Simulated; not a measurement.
Theory: DFT PBE, scalar-relativistic, plane waves, PAW. Settings: cutoff 420 eV, Γ-centred meshes spaced at most about 0.3 Å⁻¹, and about 0.25 Å⁻¹ or finer for metals (2π included), Gaussian smearing. No spin polarisation.

Each guess is relaxed in cell and atoms at zero pressure, on a coarse mesh first where it starts far from rest and then on a converged one. The steps can't lower the symmetry of the start, but it can rise. Energies are static (0 K, no zero-point motion).

Two unrelaxed guesses for Hf3Si2F:

Guess 1.

Space group P6/mmm (No. 191). a = 4.470 Å, b = 4.470 Å, c = 6.001 Å, α = 90.00°, β = 90.00°, γ = 120.00°
| atom | site | symmetry | x | y | z |
| --- | --- | --- | --- | --- | --- |
| Hf | 3g | mmm | 0.5000 | 0.0000 | 0.5000 |
| Si | 2e | 6mm | 0.0000 | 0.0000 | 0.3312 |
| F | 1a | 6/mmm | 0.0000 | 0.0000 | 0.0000 |

Guess 2.

Space group P6/mmm (No. 191). a = 5.758 Å, b = 5.758 Å, c = 3.299 Å, α = 90.00°, β = 90.00°, γ = 120.00°
| atom | site | symmetry | x | y | z |
| --- | --- | --- | --- | --- | --- |
| Hf | 3g | mmm | 0.5000 | 0.0000 | 0.5000 |
| Si | 2c | -6m2 | 0.3333 | 0.6667 | 0.0000 |
| F | 1a | 6/mmm | 0.0000 | 0.0000 | 0.0000 |

**Question.** Where do they end, and which end is lower?

**Answer.** Guess 2 ends lower, by 228 meV/atom. Guess 1: P6/mmm at 17.3 Å³/atom → P6/mmm at 26.5 Å³/atom; Guess 2: P6/mmm at 15.8 Å³/atom → P6/mmm at 23.0 Å³/atom. The shortest distance is 1.86 Å (Si–F) in the end of guess 1 and 2.65 Å (Hf–Si) in the end of guess 2. The end of guess 1 holds Si–Si pairs (shortest 2.49 Å); in the end of guess 2 the shortest Si–Si distance is 3.71 Å. End of guess 1. Conventional cell: a = 5.431 Å, c = 6.213 Å. Around Hf lie 4 Hf at 2.72 Å and 4 Si at 2.99 Å; around Si lie 1 F at 1.86 Å, 1 Si at 2.49 Å and 6 Hf at 2.99 Å; F is surrounded by 2 Si at 1.86 Å. End of guess 2. Conventional cell: a = 6.548 Å, c = 3.710 Å. Around Hf lie 4 Si at 2.65 Å, 4 Hf at 3.27 Å, 2 Hf at 3.71 Å and 4 F at 3.76 Å; Si has 6 Hf at 2.65 Å, 5 Si at 3.71–3.78 Å and 3 F at 3.78 Å; F has 2 F at 3.71 Å, 12 Hf at 3.76 Å and 6 Si at 3.78 Å (long contacts).

Ends held by symmetry can be saddle points. Neither end is the lowest form computed: that has space group P-6m2 (No. 187) and lies 0.30 eV/atom below the better end. These runs have no spin–orbit coupling, which can matter for Hf. A magnetic state wasn't ruled out in cells without spin, among them P6/mmm at 23.0 Å³/atom, P6/mmm at 26.5 Å³/atom. Some candidate types were left out of the draw beforehand, so a known form may be missing.
